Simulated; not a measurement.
# Be started on a Si site in α-quartz SiO2, 72 atoms, charge 0

Level of theory: DFT, PBEsol, PAW, plane waves.

Command:

```sh
dft run in.yaml --threads 8 --pin off --max-ram 15200MiB --runs-dir r --events-out ev --progress --plain
```

The input less its lattice and atoms:

```yaml
crystal:
  symmetry: { detect: false }
kpoints:
  mp_grid: { grid: [1, 1, 1], shift: [0.25, 0.25, 0.25] }
hamiltonian:
  xc: pbesol
scf:
  occupations: { method: fermi_dirac, width: 0.01 }
relax:
  f_tol: 0.03
  max_steps: 80
  escape_saddle: false
  adjacent_minimum: "off"
output:
  forces: true
  eigenvalues: true
  populations: true
  write_density: true
  write_potential: true
  elf: true
  volumetric_format: npy
```

Start:

```
Si Be O
1.0
     9.90164    0.00000    0.00000
    -4.95082    8.57507    0.00000
     0.00000    0.00000   10.88588
Si Be O
23 1 48
Direct
  0.23764 0.99990 0.16789
  0.23305 0.00117 0.66783
  0.23952 0.50008 0.16401
  0.23706 0.50247 0.66453
  0.73706 0.00044 0.16544
  0.73513 0.00036 0.66926
  0.73407 0.49856 0.16711
  0.73604 0.49923 0.66585
  0.00082 0.23500 0.33454
  0.99855 0.23524 0.83148
  0.00048 0.73410 0.33123
  0.00303 0.73438 0.83266
  0.49564 0.23602 0.33462
  0.49868 0.23320 0.83274
  0.50256 0.73533 0.33471
  0.50043 0.73179 0.83452
  0.26903 0.26667 0.00191
  0.26242 0.76112 0.99789
  0.26195 0.76365 0.50244
  0.76755 0.26397 0.99860
  0.76435 0.26522 0.50226
  0.76501 0.76715 0.00009
  0.76711 0.76324 0.49997
  0.26494 0.26551 0.49850
  0.20522 0.13034 0.10684
  0.20408 0.13157 0.61018
  0.20866 0.63842 0.10813
  0.21048 0.63804 0.60873
  0.70342 0.13206 0.10802
  0.70443 0.13262 0.60919
  0.70940 0.63414 0.10799
  0.71037 0.63270 0.60388
  0.36673 0.07136 0.27348
  0.36500 0.07227 0.77485
  0.36335 0.57225 0.27593
  0.36340 0.57427 0.77081
  0.86879 0.07477 0.27612
  0.86626 0.07136 0.77747
  0.86203 0.57046 0.27292
  0.86857 0.57381 0.76986
  0.42766 0.29401 0.43760
  0.42736 0.29492 0.93954
  0.42862 0.79817 0.44150
  0.42446 0.79366 0.93966
  0.92744 0.29498 0.44048
  0.92505 0.28914 0.94082
  0.92861 0.79682 0.44356
  0.92738 0.79252 0.93908
  0.13189 0.20426 0.39195
  0.13334 0.20684 0.89411
  0.13324 0.70513 0.39148
  0.13157 0.70462 0.89310
  0.63034 0.20540 0.39519
  0.63529 0.20567 0.89311
  0.63192 0.70926 0.39502
  0.63696 0.70714 0.89516
  0.06807 0.35983 0.22401
  0.07326 0.36479 0.72695
  0.07390 0.86628 0.22673
  0.07121 0.86381 0.72603
  0.57119 0.36611 0.22213
  0.57422 0.36797 0.72547
  0.56869 0.86340 0.22917
  0.57210 0.87096 0.72596
  0.29379 0.42825 0.05914
  0.29239 0.42424 0.56077
  0.29851 0.92638 0.06072
  0.29368 0.92875 0.56195
  0.79809 0.42886 0.06101
  0.79235 0.42646 0.56287
  0.79559 0.92631 0.05853
  0.79155 0.92889 0.55814
```

Steps:

| step | energy less the first (eV) | largest force component (eV/Å) |
| --- | --- | --- |
| start | 0.000 | 2.483 |
| 1 | -0.727 | 1.718 |
| 2 | -1.231 | 0.178 |
| 3 | -1.238 | 0.222 |
| 4 | -1.249 | 0.088 |
| 5 | -1.257 | 0.066 |
| 6 | -1.257 | 0.031 |
| 7 | -1.258 | 0.007 |

End:

```xyz
72
Lattice="9.9016 0.0000 0.0000 -4.9508 8.5751 0.0000 0.0000 0.0000 10.8859" Properties=species:S:1:pos:R:3 pbc="T T T"
Si   -2.6193    8.5728    1.8122
Si    2.3234    0.0164    7.2404
Si   -0.1288    4.2895    1.8174
Si   -0.1441    4.2625    7.2394
Si    2.3365    8.5745    1.8220
Si    7.2851    0.0006    7.2597
Si    4.8027    4.2891    1.8278
Si    4.8002    4.2946    7.2533
Si   -1.1398    2.0093    3.6542
Si    8.7331    2.0184    9.0772
Si   -3.6371    6.3122    3.6329
Si    6.2572    6.3077    9.0660
Si    3.7610    2.0111    3.6503
Si    3.7877    2.0273    9.0724
Si    1.3261    6.3060    3.6355
Si    1.3106    6.2963    9.0643
Si    1.3116    2.2663   10.8849
Si   -1.1722    6.5459   10.8837
Si   -1.1563    6.5461    5.4395
Si    6.2579    2.2622    0.0089
Si    6.2478    2.2652    5.4517
Si    3.7827    6.5531    0.0012
Si    3.7949    6.5669    5.4460
Be    1.3175    2.2810    5.4469
O     1.3829    1.1385    1.1623
O     1.4047    1.1656    6.5854
O    -1.0905    5.4191    1.1647
O    -1.1050    5.4127    6.6012
O     6.3333    1.1365    1.1737
O     6.3346    1.1482    6.6247
O     3.8596    5.4272    1.1681
O     3.8592    5.4466    6.6170
O     3.2962    0.6187    2.9555
O     3.2667    0.6423    8.4116
O     0.8184    4.9264    2.9632
O     0.7889    4.9047    8.4137
O     8.2306    0.6303    2.9799
O     8.2194    0.6254    8.4304
O     5.7440    4.9198    2.9875
O     5.7465    4.9171    8.4160
O     2.7664    2.4955    4.8158
O     2.7756    2.5166   10.2418
O     0.3114    6.7935    4.8035
O     0.2871    6.7919   10.2234
O     7.6969    2.5113    4.7767
O     7.7254    2.5081   10.2546
O     5.2634    6.8090    4.8075
O     5.2409    6.8055   10.2302
O     0.3111    1.7807    4.3133
O     0.2979    1.7714    9.7187
O    -2.1664    6.0652    4.2653
O    -2.1875    6.0450    9.7231
O     5.2340    1.7452    4.2944
O     5.2475    1.7659    9.7257
O     2.7950    6.0691    4.2699
O     2.7661    6.0465    9.7269
O    -1.0587    3.1454    2.4886
O    -1.1206    3.1626    7.9308
O    -3.5695    7.4339    2.4627
O    -3.5569    7.4366    7.9051
O     3.8592    3.1428    2.4803
O     3.8623    3.1602    7.9203
O     1.3865    7.4386    2.4740
O     1.3913    7.4257    7.9037
O     0.7967    3.6590    0.6443
O     0.7679    3.6415    6.0721
O    -1.6887    7.9379    0.6414
O    -1.6630    7.9282    6.1108
O     5.7382    3.6493    0.6650
O     5.7352    3.6623    6.0875
O     3.2670    7.9439    0.6505
O     3.2698    7.9578    6.0888
```

The run converged.

Time: 51 s of wall time on a shared host.

Problem. How much energy did the relaxation gain, and which atom moved most?

Solution. 1.26 eV in 7 steps, from a start with small random displacements; atom 57 (O) moved 0.09 Å, the median atom 0.03 Å (drift of the whole cell removed).

The run had no spin, and a state with a moment may lie lower. The one k point has no symmetry partners, which can distort the end along one axis.
